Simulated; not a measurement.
## Levels of theory for SrFBr (Janus 1T monolayer)

All numbers come from a PAW code. No magnetic order and no zero-point or thermal motion; the cell was built from a prototype and may be hypothetical.

The cell is a free-standing Janus 1T monolayer of SrFBr; cell and atoms were relaxed with r2SCAN. In-plane lattice: a = 4.110 Å, b = 4.110 Å, γ = 120.0°; thickness between the outer nuclei 2.65 Å. Sr has 3 F at 2.52 Å and 3 Br at 2.98 Å; F has 3 Sr at 2.52 Å; Br has 3 Sr at 2.98 Å.

Relaxed lattice by functional, symmetry kept:
```tsv
functional	k mesh	a (Å)	thickness (Å)
PBE	6×6×1	4.133	2.68
r2SCAN	6×6×1	4.110	2.65
PBEsol	6×6×1	4.064	2.64
LDA	6×6×1	3.995	2.61
HSE06	6×6×1	4.114	2.65
```

Gaps on the r2SCAN cell, each the least over its mesh and the special points:
```json
{"level": "LDA", "k mesh": "12×12×1", "gap (eV)": "3.86", "kind": "direct", "edges": "Γ", "least direct gap (eV)": "3.86", "rough cost": "21 core-seconds"}
{"level": "PBE", "k mesh": "12×12×1", "gap (eV)": "3.84", "kind": "direct", "edges": "Γ", "least direct gap (eV)": "3.84", "rough cost": "29 core-seconds"}
{"level": "PBE+SOC", "k mesh": "12×12×1", "gap (eV)": "3.68", "kind": "direct", "edges": "Γ", "least direct gap (eV)": "3.68", "rough cost": "90 core-seconds"}
{"level": "r2SCAN", "k mesh": "12×12×1", "gap (eV)": "4.47", "kind": "direct", "edges": "Γ", "least direct gap (eV)": "4.47", "rough cost": "50 core-seconds"}
{"level": "r2SCANh", "k mesh": "6×6×1", "gap (eV)": "5.04", "kind": "direct", "edges": "Γ", "least direct gap (eV)": "5.04", "rough cost": "10 core-minutes"}
{"level": "HSE06", "k mesh": "6×6×1", "gap (eV)": "4.83", "kind": "direct", "edges": "Γ", "least direct gap (eV)": "4.83", "rough cost": "8 core-minutes"}
{"level": "HSE06+SOC", "k mesh": "6×6×1", "gap (eV)": "4.66", "kind": "direct", "edges": "Γ", "least direct gap (eV)": "4.66", "rough cost": "40 core-minutes"}
{"level": "PBE0", "k mesh": "6×6×1", "gap (eV)": "5.50", "kind": "direct", "edges": "Γ", "least direct gap (eV)": "5.50", "rough cost": "10 core-minutes"}
{"level": "LC-ωPBE", "k mesh": "6×6×1 alone", "gap (eV)": "8.74", "kind": "direct", "edges": "Γ", "least direct gap (eV)": "8.74", "rough cost": "17 core-minutes"}
```
PBE: smearing of 0.02 eV; the others have fixed occupations.
Wave cutoffs: 420 eV, 500 eV (r2SCAN, r2SCANh).
A mesh marked alone had no extra points solved.
Costs come from shared machines and give only the order; PBE's includes the band path. The runs had 4 threads of Intel(R) Xeon(R) Platinum 8375C CPU @ 2.90GHz (Ice Lake), on a shared host.

The HSE06 gap is direct at Γ: 4.83 eV. Spin-orbit coupling changes the PBE gap by -0.161 eV, to 3.68 eV. Spin-orbit coupling changes the HSE06 gap by -0.173 eV, to 4.66 eV.

r2SCAN covers 64 % of the step from PBE to HSE06, while HSE06 needs about 9 times r2SCAN's rough cost (on a coarser mesh). For gaps to 0.1 eV, spin-orbit coupling (up to 0.17 eV here) has to be included. All these functionals give a gap of the same kind, direct.

Only the levels marked +SOC include spin-orbit coupling.

For some runs the program warns that the potential is rough where the density is thin, which bears on empty states near the vacuum.
